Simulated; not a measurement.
**Two states of MnO2**

```
Mn O
1.0
     4.36106    0.00000    0.00000
     0.00000    4.36106    0.00000
     0.00000    0.00000    2.86675
Mn O
2 4
Direct
  0.00000 0.00000 0.00000
  0.50000 0.50000 0.50000
  0.30400 0.30400 0.00000
  0.69600 0.69600 0.00000
  0.80400 0.19600 0.50000
  0.19600 0.80400 0.50000
```

Single point with PBE, with U_eff = 3.99 eV on Mn d (all-electron-ortho-atomic projectors). Cutoff 420 eV, PAW datasets, 4×4×6 (shifted by 0.5, 0.5, 0 steps) k mesh, fermi-dirac filling (width 0.0122 eV).

State A: Mn1 up, Mn2 down (collinear spin). State B: Mn1 up, Mn2 up (collinear spin).

Problem. Compare the two self-consistent states.

Solution. State A is lower by 10.6 meV an atom at zero smearing.

| state | free energy (meV/atom) | largest moment in a small sphere (μB) | net moment (μB/cell) | gap on mesh (eV) | pressure (GPa) | largest force (eV/Å) |
| --- | --- | --- | --- | --- | --- | --- |
| A | 0.0 | 2.53 | 0.00 | 0.84 | 13.4 | 0.09 |
| B | 10.6 | 2.62 | 6.00 | 0.24 | 15.3 | 0.11 |

Origin: a known structure type with other elements, at an estimated volume, so it need not be a known compound. Caveats: atoms or cell far from equilibrium; the mesh misses a band edge that the path finds; an odd or shifted mesh can miss the band edges, so this level's true gap may be smaller.

Run times: of two timed runs behind this (inputs of 6 atoms), the shorter took 29 s of wall time and the longer 34 s, on one thread (processor not recorded). The program was a development build.
